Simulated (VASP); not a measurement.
# MgO in VASP: work function with PBEsol

Aim: the work function of MgO with PBEsol.

Program: VASP 6.6.1. These are calculated values, not measurements. Logs are shortened: lines on timing, memory, paths and dates and some standing lists are left out, and cuts for length are marked.

**1. Starting point**

The cell holds a slab with vacuum, 8 atoms: a = 2.975 Å, b = 2.975 Å, c = 26.802 Å, α = 90.00°, β = 90.00°, γ = 90.00°.

The cell was built by a generator and needn't be a form met in nature.

**2. Work function, PBEsol**

Contents of INCAR:

```
PREC = Accurate
ENCUT = 520
EDIFF = 1E-6
ISMEAR = 0
SIGMA = 0.05
LREAL = F
LASPH = T
NELM = 80
ALGO = Normal
ISIF = 2
LWAVE = F
LCHARG = T
LDIPOL = T
IDIPOL = 3
DIPOL = 0.5 0.5 0.500
GGA = PS
LVHAR = T
LVACPOTAV = T
KPAR = 2
```

Contents of KPOINTS:

```
regular mesh
0
Gamma
  11 11 1
```

Contents of POSCAR:

```
MgO                                     
1.0
    2.9754204700      0.0000000000      0.0000000000
    0.0000000000      2.9754204700      0.0000000000
    0.0000000000      0.0000000000     26.8022089000
  Mg              O             
     4     4
Direct
     0.0000000000000000    0.0000000000000000    0.3830892646733269
     0.5000000000000000    0.5000000000000000    0.4605878488850251
     1.0000000000000000    0.0000000000000000    0.5394121511149750
     0.5000000000000000    0.5000000000000000    0.6169107353266731
     0.5000000000000000    0.5000000000000000    0.3812917538357666
     0.0000000000000000    1.0000000000000000    0.4609343346374893
     0.5000000000000000    0.5000000000000000    0.5390656653625107
     1.0000000000000000    0.0000000000000000    0.6187082461642335
```

Potentials or basis: VASP PAW PBE potentials, release 64 (Mg, O).

The run is started by

```
> cat potpaw_PBE.64/Mg/POTCAR potpaw_PBE.64/O/POTCAR > POTCAR
> mpirun -np 2 vasp_std > vasp.out
```

OUTCAR:

```text
PREC = Accurate
   ENCUT = 520
   EDIFF = 1E-6
   ISMEAR = 0
   LREAL = F
   LASPH = T
   NELM = 80
   ISIF = 2
   GGA = PS

 ion  position               nearest neighbor table
   1  0.000  0.000  0.383-   6 2.09   5 2.10   5 2.10   5 2.10   5 2.10   2 2.96   2 2.96   2 2.96
                             2 2.96
   2  0.500  0.500  0.461-   7 2.10   6 2.10   6 2.10   6 2.10   6 2.10   5 2.13   1 2.96   1 2.96
                             1 2.96   1 2.96   3 2.98   3 2.98   3 2.98   3 2.98
   3  0.000  0.000  0.539-   6 2.10   7 2.10   7 2.10   7 2.10   7 2.10   8 2.13   4 2.96   4 2.96
                             4 2.96   4 2.96   2 2.98   2 2.98   2 2.98   2 2.98
   4  0.500  0.500  0.617-   7 2.09   8 2.10   8 2.10   8 2.10   8 2.10   3 2.96   3 2.96   3 2.96
                             3 2.96
   5  0.500  0.500  0.381-   1 2.10   1 2.10   1 2.10   1 2.10   2 2.13
   6  0.000  0.000  0.461-   1 2.09   3 2.10   2 2.10   2 2.10   2 2.10   2 2.10
   7  0.500  0.500  0.539-   4 2.09   2 2.10   3 2.10   3 2.10   3 2.10   3 2.10
   8  0.000  0.000  0.619-   4 2.10   4 2.10   4 2.10   4 2.10   3 2.13

  LATTYP: Found a simple tetragonal cell.
 ALAT       =     2.9754204700
 C/A-ratio  =     9.0078727260

  Lattice vectors:

 A1 = (   2.9754204700,   0.0000000000,   0.0000000000)
 A2 = (   0.0000000000,   2.9754204700,   0.0000000000)
 A3 = (   0.0000000000,   0.0000000000,  26.8022089000)

Analysis of symmetry for initial positions (statically):
=====================================================================
 Subroutine PRICEL returns:
 Original cell was already a primitive cell.

 Routine SETGRP: Setting up the symmetry group for a
 simple tetragonal supercell.

 Subroutine GETGRP returns: Found 16 space group operations
 (whereof  8 operations were pure point group operations)
 out of a pool of 16 trial point group operations.

The static configuration has the point symmetry C_4v.
 The point group associated with its full space group is D_4h.

Analysis of symmetry for dynamics (positions and initial velocities):
=====================================================================
 Subroutine PRICEL returns:
 Original cell was already a primitive cell.

 Routine SETGRP: Setting up the symmetry group for a
 simple tetragonal supercell.

 Subroutine GETGRP returns: Found 16 space group operations
 (whereof  8 operations were pure point group operations)
 out of a pool of 16 trial point group operations.

The dynamic configuration has the point symmetry C_4v.
 The point group associated with its full space group is D_4h.

 Subroutine INISYM returns: Found 16 space group operations
 (whereof  8 operations are pure point group operations),
 and found     1 'primitive' translations

----------------------------------------------------------------------------------------

                                     Primitive cell

  volume of cell :     237.2834

  direct lattice vectors                    reciprocal lattice vectors
     2.975420470  0.000000000  0.000000000     0.336086953  0.000000000  0.000000000
     0.000000000  2.975420470  0.000000000     0.000000000  0.336086953  0.000000000
     0.000000000  0.000000000 26.802208900     0.000000000  0.000000000  0.037310358

  length of vectors
     2.975420470  2.975420470 26.802208900     0.336086953  0.336086953  0.037310358

  position of ions in fractional coordinates (direct lattice)
     0.000000000  0.000000000  0.383089265
     0.500000000  0.500000000  0.460587849
     0.000000000  0.000000000  0.539412151
     0.500000000  0.500000000  0.616910735
     0.500000000  0.500000000  0.381291754
     0.000000000  0.000000000  0.460934335
     0.500000000  0.500000000  0.539065665
     0.000000000  0.000000000  0.618708246

  ion indices of the primitive-cell ions
   primitive index   ion index
                 1           1
                 2           2
                 3           3
                 4           4
                 5           5
                 6           6
                 7           7
                 8           8

----------------------------------------------------------------------------------------

 KPOINTS: regular mesh

Automatic generation of k-mesh.
 Grid dimensions read from file:
 generate k-points for:   11   11    1

 Generating k-lattice:

  Cartesian coordinates                     Fractional coordinates (reciprocal lattice)
     0.030553359  0.000000000  0.000000000     0.090909091  0.000000000  0.000000000
     0.000000000  0.030553359  0.000000000     0.000000000  0.090909091  0.000000000
     0.000000000  0.000000000  0.037310358     0.000000000  0.000000000  1.000000000

  Length of vectors
     0.030553359  0.030553359  0.037310358

  Shift w.r.t. Gamma in fractional coordinates (k-lattice)
     0.000000000  0.000000000  0.000000000

 Subroutine IBZKPT returns following result:
 ===========================================

 Found     21 irreducible k-points:

 Following reciprocal coordinates:
            Coordinates               Weight
  0.000000  0.000000  0.000000      1.000000
  0.090909  0.000000  0.000000      4.000000
  0.181818  0.000000  0.000000      4.000000
  0.272727  0.000000  0.000000      4.000000
  0.363636  0.000000  0.000000      4.000000
  0.454545  0.000000  0.000000      4.000000
[... 13 lines left out ...]
  0.454545  0.363636  0.000000      8.000000
  0.454545  0.454545  0.000000      4.000000
   k-points           NKPTS =     21   k-points in BZ     NKDIM =     21   number of bands    NBANDS=     21
   number of dos      NEDOS =    301   number of ions     NIONS =      8
   total plane-waves  NPLWV = 115200
   dimension x,y,z NGX =    24 NGY =   24 NGZ =  200
   dimension x,y,z NGXF=    48 NGYF=   48 NGZF=  400
   ions per type =               4   4
   NGX,Y,Z   is equivalent  to a cutoff of  13.41, 13.41, 12.41 a.u.
   NGXF,Y,Z  is equivalent  to a cutoff of  26.82, 26.82, 24.81 a.u.
 SYSTEM =  unknown system
   PREC   = accura    normal or accurate (medium, high low for compatibility)
   ISTART =      0    job   : 0-new  1-cont  2-samecut
   ICHARG =      2    charge: 1-file 2-atom 10-const
   ISPIN  =      1    spin polarized calculation?
   LNONCOLLINEAR =      F non collinear calculations
   LSORBIT =      F    spin-orbit coupling
   LASPH  =      T    aspherical Exc in radial PAW
   ENCUT  =  520.0 eV  38.22 Ry    6.18 a.u.   5.53  5.53 49.83*2*pi/ulx,y,z
   NELM   =     80;   NELMIN=  2; NELMDL= -5     # of ELM steps
   EDIFF  = 0.1E-05   stopping-criterion for ELM
   LREAL  =      F    real-space projection
   EDIFFG = 0.1E-04   stopping-criterion for IOM
   NSW    =      0    number of steps for IOM
   IBRION =     -1    ionic relax: 0-MD 1-quasi-New 2-CG
   NFREE  =      0    steps in history (QN), initial steepest desc. (CG)
   ISIF   =      2    stress and relaxation
   ISYM   =      2    0-nonsym 1-usesym 2-fastsym
   POTIM  = 0.5000    time-step for ionic-motion
   TEBEG  =    0.0;   TEEND  =   0.0 temperature during run
   PSTRESS=    0.0 pullay stress
   NELECT =      32.0000    total number of electrons
   NUPDOWN=      -1.0000    fix difference up-down
   EMIN   =  10.00;   EMAX   =-10.00  energy-range for DOS
   EFERMI =   0.00;   METHOD = LEGACY
   ISMEAR =     0;   SIGMA  =   0.05  broadening in eV -4-tet -1-fermi 0-gaus
   EFERMI_NEDOS =   21; number of points for ismear=-14 and -15
   IALGO  =     38    algorithm
   IMIX   =      4    mixing-type and parameters
     AMIX     =   0.40;   BMIX     =  1.00
     AMIX_MAG =   1.60;   BMIX_MAG =  1.00
  volume/ion in A,a.u.               =      29.66       200.16
  Fermi-wavevector in a.u.,A,eV,Ry     =   0.839529  1.586480  9.589509  0.704809
  Thomas-Fermi vector in A             =   1.953762
   LORBIT       =      0    0 simple, 1 ext, 2 COOP (PROOUT), +10 PAW based schemes
   GGA     = PS    functional components
   LHFCALC =     F    Hartree Fock is set to
   AEXX    =    0.0000 exact exchange contribution
   IVDW    =     0    specifies the selected vdW correction
   LEPSILON=     F    determine dielectric tensor
   LRPA    =     F    only Hartree local field effects (RPA)
 non-spin polarized calculation
 Gauss-broadening in eV      SIGMA  =   0.05
  energy-cutoff  :      520.00
  volume of cell :      237.28
 maximum number of plane-waves:      6453
 NGX is ok and might be reduce to    24
   NGX = 11   NGY = 11   NGZ = 99

 number of electron      32.0000006 magnetization

 dipolmoment           0.000000      0.000000      0.000000 electrons x Angstroem

 Free energy of the ion-electron system (eV)
  ---------------------------------------------------
  ext. energy  EPLUGINS =         0.00000000
  ---------------------------------------------------
  free energy    TOTEN  =       -48.91840508 eV

  energy without entropy =      -48.91840508  energy(sigma->0) =      -48.91840508

 E-fermi :  -2.4117     XC(G=0):  -4.1110

 val. band max:       -2.6432135949   @ k =   0.0000   0.0000   0.0000
 cond. band min:       1.0048904278   @ k =   0.0000   0.0000   0.0000
 fundamental gap:      3.6481040227
 Fermi energy:        -2.4116750912

 k-point     1 :       0.0000    0.0000    0.0000
  band No.  band energies     occupation
      1     -19.6377      2.00000
      2     -19.0451      2.00000
      3     -18.4333      2.00000
      4     -18.2253      2.00000
      5      -6.4019      2.00000
      6      -5.3414      2.00000
[... 13 lines left out ...]
     20       3.0130      0.00000
     21       3.1205      0.00000

 k-point     2 :       0.0909    0.0000    0.0000
  band No.  band energies     occupation
      1     -19.5816      2.00000
      2     -19.0007      2.00000
      3     -18.4007      2.00000
      4     -18.2075      2.00000
      5      -6.3545      2.00000
      6      -5.3929      2.00000
[... 13 lines left out ...]
     20       3.1652      0.00000
     21       3.3030      0.00000

 k-point     3 :       0.1818    0.0000    0.0000
  band No.  band energies     occupation
      1     -19.4220      2.00000
      2     -18.8784      2.00000
      3     -18.3129      2.00000
      4     -18.1631      2.00000
      5      -6.2596      2.00000
      6      -5.6441      2.00000
[... 13 lines left out ...]
     20       3.6007      0.00000
     21       3.8235      0.00000

 k-point     4 :       0.2727    0.0000    0.0000
  band No.  band energies     occupation
      1     -19.1856      2.00000
      2     -18.7131      2.00000
      3     -18.1992      2.00000
      4     -18.1157      2.00000
      5      -6.3265      2.00000
      6      -6.1333      2.00000
[... 13 lines left out ...]
     20       4.2929      0.00000
     21       4.5703      0.00000

 k-point     5 :       0.3636    0.0000    0.0000
  band No.  band energies     occupation
      1     -18.9168      2.00000
      2     -18.5697      2.00000
      3     -18.1012      2.00000
      4     -18.0852      2.00000
      5      -6.6612      2.00000
      6      -6.6218      2.00000
[... 13 lines left out ...]
     20       5.2021      0.00000
     21       5.2236      0.00000
[... 310 lines left out ...]
     20       6.9627      0.00000
     21       7.1685      0.00000

 k-point    19 :       0.3636    0.3636    0.0000
  band No.  band energies     occupation
      1     -18.4826      2.00000
      2     -18.3165      2.00000
      3     -17.8448      2.00000
      4     -17.8391      2.00000
      5      -6.2438      2.00000
      6      -6.1659      2.00000
[... 13 lines left out ...]
     20       7.3114      0.00000
     21       7.3165      0.00000

 k-point    20 :       0.4545    0.3636    0.0000
  band No.  band energies     occupation
      1     -18.3606      2.00000
      2     -18.3017      2.00000
      3     -17.7947      2.00000
      4     -17.7916      2.00000
      5      -6.3904      2.00000
      6      -6.3691      2.00000
[... 13 lines left out ...]
     20       7.2682      0.00000
     21       7.5256      0.00000

 k-point    21 :       0.4545    0.4545    0.0000
  band No.  band energies     occupation
      1     -18.2864      2.00000
      2     -18.2660      2.00000
      3     -17.7414      2.00000
      4     -17.7403      2.00000
      5      -6.4873      2.00000
      6      -6.4778      2.00000
[... 13 lines left out ...]
     20       6.9264      0.00000
     21       7.5989      0.00000

------------------------ aborting loop because EDIFF is reached ----------------------------------------

  FORCE on cell =-STRESS in cart. coord.  units (eV):
  Direction    XX          YY          ZZ          XY          YZ          ZX
  --------------------------------------------------------------------------------------
  -------------------------------------------------------------------------------------
  Total       -3.6176557     -3.6176557      0.0545078      0.0000000      0.0000000      0.0000000
  in kB      -24.4270227    -24.4270227      0.3680461      0.0000000      0.0000000      0.0000000
  external PRESSURE =     -16.1619998 kB  Pullay stress =       0.0000000 kB

 VOLUME and BASIS-vectors are now :
 -----------------------------------------------------------------------------
  energy-cutoff  :      520.00
  volume of cell :      237.28
      direct lattice vectors                 reciprocal lattice vectors
     2.975420470  0.000000000  0.000000000     0.336086953  0.000000000  0.000000000
     0.000000000  2.975420470  0.000000000     0.000000000  0.336086953  0.000000000
     0.000000000  0.000000000 26.802208900     0.000000000  0.000000000  0.037310358

 POSITION                                       TOTAL-FORCE (eV/Angst)
 -----------------------------------------------------------------------------------
      0.00000      0.00000     10.26764        -0.000000     -0.000000     -0.009671
      1.48771      1.48771     12.34477         0.000000     -0.000000     -0.007564
      0.00000      0.00000     14.45744        -0.000000     -0.000000      0.007564
      1.48771      1.48771     16.53457         0.000000     -0.000000      0.009671
      1.48771      1.48771     10.21946        -0.000000      0.000000     -0.009050
      0.00000      0.00000     12.35406         0.000000      0.000000     -0.006146
      1.48771      1.48771     14.44815        -0.000000     -0.000000      0.006146
      0.00000      0.00000     16.58275        -0.000000     -0.000000      0.009050
 -----------------------------------------------------------------------------------
    total drift:                                0.000000      0.000000      0.000000

  FREE ENERGIE OF THE ION-ELECTRON SYSTEM (eV)
  ---------------------------------------------------
  free  energy   TOTEN  =       -48.9184050815 eV

  energy  without entropy=      -48.9184050815  energy(sigma->0) =      -48.91840508

 vacuum level on the upper side and lower side of the slab         2.628         2.628
```

It took 63 s on 2 MPI ranks of Intel Xeon 6975P-C (Granite Rapids), shared host; peak memory 0.36 GiB.

Results:

```
Free energy                            : -48.9184 eV
Largest force                          : 0.010 eV/Å
Band gap on the k mesh                 : 3.65 eV, direct
Ionisation potential of the upper face : 5.27 eV
```

Forces on the atoms (eV/Å):
```
Mg   0.000  0.000 -0.010
Mg   0.000  0.000 -0.008
Mg   0.000  0.000  0.008
Mg   0.000  0.000  0.010
O    0.000  0.000 -0.009
O    0.000  0.000 -0.006
O    0.000  0.000  0.006
O    0.000  0.000  0.009
```

Caveat: the PAW data sets were made with another functional, which shifts forces and pressure a little.
